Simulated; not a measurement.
Ga started on a Zn site and a P vacancy, 4.36 Å apart on the ideal sites in chalcopyrite ZnSiP2, 63 atoms, charge 0

All numbers come from an electronic-structure code (PAW, plane waves, no spin–orbit coupling) at the single k point (¼, ¼, ¼) without its symmetry partners. The atoms were relaxed with PBEsol in a fixed cell; other functionals are single points on those atoms unless said otherwise. The valence top and gap of the host come from the perfect supercell at Γ, which can miss a band edge that doesn't fold there, PBEsol gap 1.13 eV, r²SCAN gap 1.50 eV.

Cell: a = 10.705 Å, b = 10.705 Å, c = 10.445 Å, α = 90.00°, β = 90.00°, γ = 90.00°.

Nearest atoms after relaxation, from the placed atom (for vacancies from the middle of the vacant sites): P at 2.36 Å, P at 2.38 Å, P at 2.38 Å, P at 2.40 Å.

Chemical potentials μ are those of reference phases of the elements at zero temperature by the same functional (the usual solids, diamond for C, grey Sn, and the molecules H2, N2, O2, F2, Cl2, Br2 and S8).

```
functional  E(defect) − E(host) − Σ nμ + q·E_VBM (eV)  monopole (eV)  alignment (eV)  formation energy at E_F = VBM (eV)  moment (μB)             wall time, shared host
    PBEsol                                       3.25           0.00            0.00                                3.25  0 (no spin)  24 s on NVIDIA GB300 (relaxation)
```

(1) Estimate the formation energy and moment that r²SCAN gives on these atoms.

r²SCAN one-electron levels near the gap (the ten most localised at most), from the host's valence top:

| level (eV) | spin | filling | atoms sharing it | element of the atom with most weight |
| --- | --- | --- | --- | --- |
| 0.36 | both | 2.00 | 17.0 | Si |
| 1.43 | both | 0.00 | 20.3 | spread |
| 1.73 | both | 0.00 | 41.9 | spread |
| 1.80 | both | 0.00 | 57.0 | spread |

All elements are taken at their own reference at once; growth conditions shift these energies, within the limits that competing phases set.

One k point and a cell of this size can leave errors of several tenths of an eV in such numbers.

Results:

(1) 3.63 eV at E_F = VBM, moment 0 (no spin).
